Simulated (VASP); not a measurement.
# HfSiO4 (Cmcm) in VASP: relaxation of cell and atoms with PBE

Aim: the relaxation of cell and atoms of HfSiO4 with PBE.

Everything below comes from runs of VASP 6.6.1. Logs are shortened: lines on timing, memory, paths and dates and some standing lists are left out, and cuts for length are marked.

### Step 1. The structure

It takes space group Cmcm (No. 63, orthorhombic). Conventional cell: a = 6.640 Å, b = 6.214 Å, c = 6.486 Å, α = 90.00°, β = 90.00°, γ = 90.00°. Around Hf (site symmetry m2m) lie 6 O at 2.06 to 2.23 Å. Si (site symmetry m2m) is surrounded by 4 O at 1.62 to 1.65 Å. O (site symmetry m) has 1 Si at 1.62 Å as nearest neighbours. O (site symmetry m) is surrounded by 1 Si at 1.65 Å.

The cell was built by a generator and needn't be a form met in nature.

### Step 2. Relaxation of cell and atoms, PBE

INCAR

```
SYSTEM = HfSiO4
  PREC = Accurate
  ENCUT = 520
  EDIFF = 1E-6
  ISMEAR = 0
  SIGMA = 0.03
  LREAL = .False.
  LASPH = .True.
  NELM = 120
  ALGO = Normal
  ISIF = 3
  LWAVE = .False.
  LCHARG = .False.
  GGA = PE
  IBRION = 2
  NSW = 90
  EDIFFG = -0.01
  KPAR = 4
```

KPOINTS

```
Automatic mesh
0
Gamma
  6 6 4
  0 0 0
```

POSCAR

```
HfSiO4
1.0
    3.3200000000     -3.1070000000      0.0000000000
    3.3200000000      3.1070000000      0.0000000000
    0.0000000000      0.0000000000      6.4860000000
Hf Si O
2 2 8
Direct
    0.6004184100      0.3995815900      0.2500000000
    0.3995815900      0.6004184100      0.7500000000
    0.8654650800      0.1345349200      0.7500000000
    0.1345349200      0.8654650800      0.2500000000
    0.8168044100      0.7859064400      0.7500000000
    0.2140935600      0.1831955900      0.7500000000
    0.6943997400      0.3056002600      0.5549645400
    0.6943997400      0.3056002600      0.9450354600
    0.1831955900      0.2140935600      0.2500000000
    0.7859064400      0.8168044100      0.2500000000
    0.3056002600      0.6943997400      0.0549645400
    0.3056002600      0.6943997400      0.4450354600
```

Potentials or basis: VASP PAW PBE potentials, release 64 (Hf_pv, Si, O).

Run with:

```bash
cat potpaw_PBE.64/Hf_pv/POTCAR potpaw_PBE.64/Si/POTCAR potpaw_PBE.64/O/POTCAR > POTCAR
mpirun -np 4 vasp_std > vasp.out
```

OUTCAR:

```text
SYSTEM = HfSiO4
   PREC = Accurate
   ENCUT = 520
   EDIFF = 1E-6
   ISMEAR = 0
   LREAL = .False.
   LASPH = .True.
   NELM = 120
   ISIF = 3
   GGA = PE
   IBRION = 2
   NSW = 90
   EDIFFG = -0.01

 ion  position               nearest neighbor table
   1  0.600  0.400  0.250-   7 2.06   8 2.06   9 2.13  10 2.13  11 2.23  12 2.23   9 2.73  10 2.73
                             4 2.90   4 3.32   4 3.33   4 3.33   2 3.47   2 3.47
   2  0.400  0.600  0.750-  11 2.06  12 2.06   5 2.13   6 2.13   7 2.23   8 2.23   6 2.73   5 2.73
                             3 2.90   3 3.32   3 3.33   3 3.33   1 3.47   1 3.47
   3  0.865  0.135  0.750-   5 1.62   6 1.62   7 1.65   8 1.65   2 2.90   2 3.32   2 3.33   2 3.33

   4  0.135  0.865  0.250-   9 1.62  10 1.62  11 1.65  12 1.65   1 2.90   1 3.32   1 3.33   1 3.33

   5  0.817  0.786  0.750-   3 1.62   2 2.13   2 2.73
   6  0.214  0.183  0.750-   3 1.62   2 2.13   2 2.73
   7  0.694  0.306  0.555-   3 1.65   1 2.06   2 2.23
   8  0.694  0.306  0.945-   3 1.65   1 2.06   2 2.23
   9  0.183  0.214  0.250-   4 1.62   1 2.13   1 2.73
  10  0.786  0.817  0.250-   4 1.62   1 2.13   1 2.73
  11  0.306  0.694  0.055-   4 1.65   2 2.06   1 2.23
  12  0.306  0.694  0.445-   4 1.65   2 2.06   1 2.23

  LATTYP: Found a base centered orthorhombic cell.
 ALAT       =     6.2140000000
 B/A-ratio  =     1.0685548761
 C/A-ratio  =     1.0437721275

  Lattice vectors:

 A1 = (  -3.3200000000,  -3.1070000000,   0.0000000000)
 A2 = (   3.3200000000,  -3.1070000000,   0.0000000000)
 A3 = (   0.0000000000,   0.0000000000,   6.4860000000)

Analysis of symmetry for initial positions (statically):
=====================================================================
 Subroutine PRICEL returns:
 Original cell was already a primitive cell.

 Routine SETGRP: Setting up the symmetry group for a
 base centered orthorhombic supercell.

 Subroutine GETGRP returns: Found  8 space group operations
 (whereof  4 operations were pure point group operations)
 out of a pool of  8 trial point group operations.

The static configuration has the point symmetry C_2h.
 The point group associated with its full space group is D_2h.

Analysis of symmetry for dynamics (positions and initial velocities):
=====================================================================
 Subroutine PRICEL returns:
 Original cell was already a primitive cell.

 Routine SETGRP: Setting up the symmetry group for a
 base centered orthorhombic supercell.

 Subroutine GETGRP returns: Found  8 space group operations
 (whereof  4 operations were pure point group operations)
 out of a pool of  8 trial point group operations.

The dynamic configuration has the point symmetry C_2h.
 The point group associated with its full space group is D_2h.

 Subroutine INISYM returns: Found  8 space group operations
 (whereof  4 operations are pure point group operations),
[... 140 lines left out ...]
   LORBIT       =      0    0 simple, 1 ext, 2 COOP (PROOUT), +10 PAW based schemes
   GGA     = PE    functional components
   LHFCALC =     F    Hartree Fock is set to
   AEXX    =    0.0000 exact exchange contribution
   IVDW    =     0    specifies the selected vdW correction
   LEPSILON=     F    determine dielectric tensor
   LRPA    =     F    only Hartree local field effects (RPA)
 conjugate gradient relaxation of ions
 non-spin polarized calculation
 Gauss-broadening in eV      SIGMA  =   0.03
  energy-cutoff  :      520.00
  volume of cell :      133.81
 maximum number of plane-waves:      3628
 NGX is ok and might be reduce to    36
   NGX = 17   NGY = 17   NGZ = 25

--------------------------------------- Ionic step        1  -------------------------------------------

 number of electron      75.9999994 magnetization

 Free energy of the ion-electron system (eV)
  ---------------------------------------------------
  ext. energy  EPLUGINS =         0.00000000
  ---------------------------------------------------
  free energy    TOTEN  =      -106.87021843 eV

  energy without entropy =     -106.87021843  energy(sigma->0) =     -106.87021843

------------------------ aborting loop because EDIFF is reached ----------------------------------------

  FORCE on cell =-STRESS in cart. coord.  units (eV):
  Direction    XX          YY          ZZ          XY          YZ          ZX
  --------------------------------------------------------------------------------------
  -------------------------------------------------------------------------------------
  Total        0.3357723      0.4842021      0.3175481      0.0000000     -0.0000000      0.0000000
  in kB        4.0203990      5.7976369      3.8021898      0.0000000     -0.0000000      0.0000000
  external PRESSURE =       4.5400752 kB  Pullay stress =       0.0000000 kB
[... 119 lines left out ...]
  FREE ENERGIE OF THE ION-ELECTRON SYSTEM (eV)
  ---------------------------------------------------
  free  energy   TOTEN  =      -106.8711636939 eV

  energy  without entropy=     -106.8711636939  energy(sigma->0) =     -106.87116369

 E-fermi :   1.9691     XC(G=0): -10.0401

 val. band max:        1.7922576829   @ k =   0.5000   0.5000   0.2500
 cond. band min:       5.8682943142   @ k =   0.1667   0.1667   0.0000
 fundamental gap:      4.0760366313
 Fermi energy:         1.9690725445

 k-point     1 :       0.0000    0.0000    0.0000
  band No.  band energies     occupation
      1     -27.9799      2.00000
      2     -27.8954      2.00000
      3     -27.8180      2.00000
      4     -27.6495      2.00000
      5     -27.6183      2.00000
      6     -27.5456      2.00000
[... 1141 lines left out ...]
     44       7.8892      0.00000
     45       8.9091      0.00000

 [... further k-points ...]

[... ionic steps 4 to 59 ...]

--------------------------------------- Ionic step       60  -------------------------------------------

 number of electron      76.0000006 magnetization

------------------------ aborting loop because EDIFF is reached ----------------------------------------
[... 87 lines left out ...]
--------------------------------------- Ionic step       62  -------------------------------------------

 number of electron      76.0000006 magnetization

 Free energy of the ion-electron system (eV)
  ---------------------------------------------------
  ext. energy  EPLUGINS =         0.00000000
  ---------------------------------------------------
  free energy    TOTEN  =      -107.07981475 eV

  energy without entropy =     -107.07981475  energy(sigma->0) =     -107.07981475

 E-fermi :   1.6311     XC(G=0):  -9.7481

 val. band max:        1.4398822921   @ k =   0.5000   0.5000   0.2500
 cond. band min:       5.4684159284   @ k =   0.0000   0.0000   0.0000
 fundamental gap:      4.0285336363
 Fermi energy:         1.6310535955

 k-point     1 :       0.0000    0.0000    0.0000
  band No.  band energies     occupation
      1     -28.2558      2.00000
      2     -28.2008      2.00000
      3     -28.1327      2.00000
      4     -27.9586      2.00000
      5     -27.9304      2.00000
      6     -27.8433      2.00000
[... 1182 lines left out ...]
  FREE ENERGIE OF THE ION-ELECTRON SYSTEM (eV)
  ---------------------------------------------------
  free  energy   TOTEN  =      -107.0798147479 eV

  energy  without entropy=     -107.0798147479  energy(sigma->0) =     -107.07981475

 reached required accuracy - stopping structural energy minimisation
```

CONTCAR:

```text
HfSiO4
   1.00000000000000
     3.3881756057761772   -3.6916751142547590    0.0000000000000000
     3.3881756057761772    3.6916751142547590   -0.0000000000000000
     0.0000000000000000   -0.0000000000000000    6.3574894949602285
  Hf              Si              O
     2     2     8
Direct
     0.5664540276202549    0.4335459723797449    0.2500000000000000
     0.4335459723797449    0.5664540276202549    0.7500000000000000
     0.8243333664743396    0.1756666335256599    0.7500000000000000
     0.1756666335256599    0.8243333664743396    0.2500000000000000
     0.7352691509829432    0.8613637896325798    0.7500000000000000
     0.1386362103674198    0.2647308490170571    0.7500000000000000
     0.6713389772768701    0.3286610227231300    0.5548008202087913
     0.6713389772768701    0.3286610227231300    0.9451991797912087
     0.2647308490170571    0.1386362103674198    0.2500000000000000
     0.8613637896325798    0.7352691509829432    0.2500000000000000
     0.3286610227231300    0.6713389772768701    0.0548008202087913
     0.3286610227231300    0.6713389772768701    0.4451991797912084

  0.00000000E+00  0.00000000E+00  0.00000000E+00
  0.00000000E+00  0.00000000E+00  0.00000000E+00
  0.00000000E+00  0.00000000E+00  0.00000000E+00
  0.00000000E+00  0.00000000E+00  0.00000000E+00
  0.00000000E+00  0.00000000E+00  0.00000000E+00
  0.00000000E+00  0.00000000E+00  0.00000000E+00
  0.00000000E+00  0.00000000E+00  0.00000000E+00
  0.00000000E+00  0.00000000E+00  0.00000000E+00
  0.00000000E+00  0.00000000E+00  0.00000000E+00
  0.00000000E+00  0.00000000E+00  0.00000000E+00
  0.00000000E+00  0.00000000E+00  0.00000000E+00
  0.00000000E+00  0.00000000E+00  0.00000000E+00
```

Run time: 19 min. Hardware: 4 MPI ranks of AMD EPYC 9R45 (Zen 5), shared host; peak memory 0.35 GiB.

Results:

```yaml
Free_energy: -107.0798 eV
Relaxed_volume: 13.25 Å³/atom
Relaxed_cell: a = 5.011 Å, b = 5.011 Å, c = 6.357 Å, α = 90.00°, β = 90.00°, γ = 94.91°
Space_group_after_relaxing_to_0.05_Å: Cmcm (No. 63)
Energy_gained_by_relaxing: 17.5 meV/atom
Ionic_steps: 62
Pressure_after_relaxing: 0.0 GPa
Largest_force_after_relaxing: 0.009 eV/Å
Band_gap_on_the_k_mesh: 4.03 eV, indirect (least direct gap 4.05 eV)
```

Forces on the atoms (eV/Å):
```
Hf   0.000  0.004  0.000
Hf   0.000 -0.004  0.000
Si   0.000  0.002  0.000
Si   0.000 -0.002  0.000
O    0.002  0.001  0.000
O   -0.002  0.001  0.000
O    0.000 -0.007 -0.006
O    0.000 -0.007  0.006
O   -0.002 -0.001  0.000
O    0.002 -0.001  0.000
O    0.000  0.007 -0.006
O    0.000  0.007  0.006
```

Stress tensor (GPa, compression positive):
```
-0.06  0.00  0.00
 0.00  0.03  0.00
 0.00  0.00  0.02
```

The path:
```tsv
step	energy change (eV)	largest force (eV/Å)	pressure (GPa)	volume (Å³)
1	0.0000	0.0771	0.45	133.81
3	-0.0009	0.0495	-0.12	134.09
5	-0.0020	0.0395	0.00	134.09
7	-0.0024	0.0660	0.13	134.10
9	-0.0028	0.0729	0.11	134.27
11	-0.0031	0.0447	0.08	134.34
13	-0.0040	0.1043	-0.14	135.21
15	-0.0044	0.0817	-0.09	135.08
17	-0.0061	0.0543	-0.14	135.60
19	-0.0075	0.2340	-0.11	137.68
21	-0.0086	0.1355	-0.07	137.03
23	-0.0140	0.1539	0.52	138.43
25	-0.0288	0.6513	3.32	143.90
27	-0.0293	0.6727	3.33	144.15
29	-0.0301	0.7740	3.39	145.27
31	-0.0312	0.7402	3.34	145.03
33	-0.0397	0.6829	2.92	145.47
35	-0.0648	0.4593	1.29	147.25
37	-0.0826	0.2743	-0.86	149.90
39	-0.1103	0.3883	-1.39	152.20
41	-0.1379	0.3418	0.76	152.01
43	-0.1739	0.3538	0.25	153.80
45	-0.1857	0.1841	-0.01	154.70
47	-0.1898	0.1267	-0.18	155.32
49	-0.1950	0.0954	0.17	155.76
51	-0.1997	0.0752	0.20	156.41
53	-0.2022	0.1296	0.20	157.55
55	-0.2062	0.1926	-0.34	159.14
57	-0.2094	0.0816	-0.02	159.06
59	-0.2096	0.0123	-0.01	159.05
61	-0.2096	0.0118	-0.02	159.05
62	-0.2096	0.0091	0.00	159.04
```

Final structure:
```
Hf Si O
1.0
     3.38818   -3.69168    0.00000
     3.38818    3.69168    0.00000
     0.00000    0.00000    6.35749
Hf Si O
2 2 8
Direct
  0.56645 0.43355 0.25000
  0.43355 0.56645 0.75000
  0.82433 0.17567 0.75000
  0.17567 0.82433 0.25000
  0.73527 0.86136 0.75000
  0.13864 0.26473 0.75000
  0.67134 0.32866 0.55480
  0.67134 0.32866 0.94520
  0.26473 0.13864 0.25000
  0.86136 0.73527 0.25000
  0.32866 0.67134 0.05480
  0.32866 0.67134 0.44520
```

Levels at points of the mesh, in eV from the valence-band top:
```csv
k point,band 34,band 35,band 36,band 37,band 38,band 39,band 40,band 41,band 42,band 43
"(0.00, 0.00, 0.00)",-1.05,-0.88,-0.64,-0.25,-0.02,4.03,5.38,5.79,5.80,6.08
"(0.50, 0.00, 0.00)",-0.96,-0.66,-0.65,-0.55,-0.15,4.31,5.00,5.69,5.98,6.01
"(0.50, 0.50, 0.00)",-0.87,-0.79,-0.73,-0.47,-0.01,4.59,5.12,5.89,6.22,6.28
"(0.00, 0.00, 0.50)",-1.12,-1.08,-1.08,-0.24,-0.24,5.07,5.07,5.72,5.72,6.20
"(0.50, 0.00, 0.50)",-1.23,-0.55,-0.55,-0.42,-0.42,5.29,5.29,5.59,5.59,5.62
"(0.50, 0.50, 0.50)",-0.98,-0.95,-0.95,-0.10,-0.10,5.49,5.49,5.60,5.60,5.96
```

Caveat: the volume moved by over 15 % at a fixed basis, so the end points are rough; spin-orbit coupling is left out, which moves the levels of the heavy elements. A k mesh can miss the band edges.
